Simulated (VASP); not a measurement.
A run of VASP 6.6.1 is set up as follows.

INCAR

```
SYSTEM = CoSi2
PREC = Accurate
ENCUT = 520
EDIFF = 1E-7
ISMEAR = 1
SIGMA = 0.1
LREAL = .FALSE.
LASPH = .TRUE.
NELM = 150
ALGO = Fast
ISIF = 2
LWAVE = .FALSE.
LCHARG = .TRUE.
LDIPOL = .TRUE.
IDIPOL = 3
DIPOL = 0.5 0.5 0.500
GGA = CA
LVHAR = .TRUE.
LVACPOTAV = .TRUE.
KPAR = 2
```

KPOINTS

```
regular mesh
0
G
  11 11 1
  0 0 0
```

File POSCAR:

```
CoSi2                                   
1.0
    3.5568744100      0.0000000000      0.0000000000
   -1.7784372000      3.0803435300      0.0000000000
    0.0000000000      0.0000000000     25.8518045800
  Si              Co            
     4     2
Direct
     0.6666669999999968    0.3333330000000032    0.4083023660310864
     0.0000000000000000    0.0000000000000000    0.4723005774825937
     0.3333340000000007    0.6666659999999993    0.5276994225174062
     0.6666669999999968    0.3333330000000032    0.5916976339689135
     0.3333340000000007    0.6666659999999993    0.4379977498298563
     0.0000000000000000    0.0000000000000000    0.5620060901701417
```

Potentials or basis: VASP PAW LDA potentials, release 64 (Si, Co).

Run with:

```sh
$ cat potpaw_LDA.64/Si/POTCAR potpaw_LDA.64/Co/POTCAR > POTCAR
$ mpirun -np 2 vasp_std > vasp.out
```

Question: Predict the work function of the upper face.

Answer: 4.83 eV.

Question: Predict the work function of the lower face.

Answer: 4.81 eV.

Question: Predict the largest force.

Answer: 0.010 eV/Å.

Question: Predict the band gap on the k mesh.

Answer: None (metal or under the smearing width).

Forces in eV/Å, atoms in the order of the input:
```
Si   0.000  0.000  0.007
Si   0.000  0.000  0.010
Si   0.000  0.000 -0.010
Si   0.000  0.000 -0.007
Co   0.000  0.000 -0.009
Co   0.000  0.000  0.009
```

Spin polarisation is off, so any magnetic state and its effect on volume and gap are missing.

Cost: the VASP run behind this took 2.7 min of wall time on 2 MPI ranks of AMD EPYC 7R43 (Zen 3). The host was shared with other jobs.
